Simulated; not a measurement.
# NaHO: the cost of one run

Method: reference: DFT, HSE06, plane waves, PAW.

### Step 1. The starting structure

The structure is orthorhombic, space group Cmcm (No. 63). The conventional cell has a = 3.382 Å, b = 11.039 Å, c = 3.369 Å, α = 90.00°, β = 90.00°, γ = 90.00°. Na (site symmetry m2m) has 5 O at 2.29 to 2.41 Å in its first shell of neighbours. Around H (site symmetry m2m) lie 1 O at 0.96 Å. O (site symmetry m2m) has 1 H at 0.96 Å in its first shell of neighbours.

Coordinates:

```
Na H O
1.0
     3.37584    0.00000   -0.20695
     0.00000    3.36927    0.00000
    -1.34851    0.00000    5.61273
Na H O
2 2 2
Cartesian
  2.0135 0.0000 3.3658
  0.2054 1.6846 1.5071
  1.8140 0.0000 0.1232
  0.4049 1.6846 4.7497
  1.8738 0.0000 1.0830
  0.3451 1.6846 3.7900
```

### Step 2. Reference

input.yaml

```yaml
crystal:
  lattice:
    - [3.3758366306, 0.0, -0.2069502163]
    - [0.0, 3.369266631, 0.0]
    - [-1.3485099635, 0.0, 5.6127250067]
  atoms:
    - { symbol: Na, position: [0.8484967454, 0.0, 0.6309662784] }
    - { symbol: Na, position: [0.1706052546, 0.5, 0.2748093882] }
    - { symbol: H, position: [0.5542780835, 0.0, 0.0423914616] }
    - { symbol: H, position: [0.4648239164, 0.5, 0.8633842051] }
    - { symbol: O, position: [0.6415776581, 0.0, 0.2166082857] }
    - { symbol: O, position: [0.3775243418, 0.5, 0.689167381] }
kpoints:
  mp_grid: { grid: [4, 4, 2] }
hamiltonian:
  xc: hse06
scf:
  occupations: { method: fixed }
  n_extra_bands: 5
output:
  forces: true
  stress: true
  eigenvalues: true
  write_density: true
  write_potential: true
  elf: true
  volumetric_format: npy
```

Run with:

```console
> dft run input.yaml --threads 4 --pin off --max-ram 4608MiB --backend cpu --events-out ev --progress --plain --runs-dir out
```

What time and memory should one allow on 4 threads of Arm Neoverse N1, shared host?

About 14 s, with a peak of 0.83 GiB.
